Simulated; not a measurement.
This input for PbO-type LuAs was spoiled on purpose:

```yaml
crystal:
  lattice:
    - [5.0044054343, 0.0, 0.0]
    - [0.0, 5.0044054343, 0.0]
    - [0.0, 0.0, 3.4828843914]
  atoms:
    - { symbol: Lu, position: [0.5, 0.0, 0.4301447375] }
    - { symbol: Lu, position: [0.0, 0.5, 0.5698552625] }
    - { symbol: As, position: [0.0, 0.0, 0.0] }
    - { symbol: As, position: [0.5, 0.5, 0.0] }
basis:
  ecutwfc: 420
  ecutrho_ratio: 4
kpoints:
  mp_grid: { grid: [8, 8, 10] }
hamiltonian:
  xc: pbe
scf:
  occupations: { method: gaussian, width: 0.05 }
  max_iter: 5
output:
  forces: true
  stress: true
```

Launched as:
```sh
dft run input.yaml --threads 2 --pin off --max-ram 2662MiB --backend cpu --events-out ev --progress --plain --runs-dir out
```

Q: What is wrong with it?

A: Too few SCF iterations. Against the sound input: scf.max_iter: 5.

What the program printed:

SCF trace (energy estimate counted from the last row):
```
iteration   ΔE (eV)  density residual (eV)
        1    -0.009                1.78e-2
        2  -9.4e-04                4.98e-3
        3  -9.7e-05                1.76e-3
        4   9.8e-05                2.13e-4
        5     0.000                2.80e-5
```

```
Error: did not converge after 5 iterations: dr2 = 2.80e-5 (threshold 1.00e-7), under the density mixer `msr1`, which `scf.mixing.algorithm: auto` chose by the deck's other keys (type `scf.mixing.algorithm: msr1` to keep it); raise `scf.max_iter`, which need not help a stalled SCF, or adjust the mixing (`scf.mixing`) or, under a smearing, its width (`scf.occupations.width`, in either direction: another width is another result); this SCF holds its density and magnetisation to the symmetry operations that it keeps, and cannot end on a state that breaks one of them: if the state sought breaks one, re-run with `crystal.symmetry.detect: false`, without `crystal.symmetry.time_reversal: true`, on a non-collinear deck whose state breaks time reversal, with `crystal.symmetry.time_reversal: false` beside it (there exact exchange or a DFT+U term alone can polarise the run; a magnetic state wants starting …
```

The run ended without convergence. It ran for 8.5 s on 2 threads of Arm Neoverse V2 (shared host), peak memory 0.51 GiB. The run before the change (PBE, 420 eV, 8×8×10 mesh) gave:

```tsv
run	P (GPa)	gap on the mesh (eV)	cell moment (μB)	largest force component (eV/Å)
sound	0.0	metal	–	0.000
```

This is a trial structure: such lanthanide and actinide compounds mostly take the rock-salt structure.
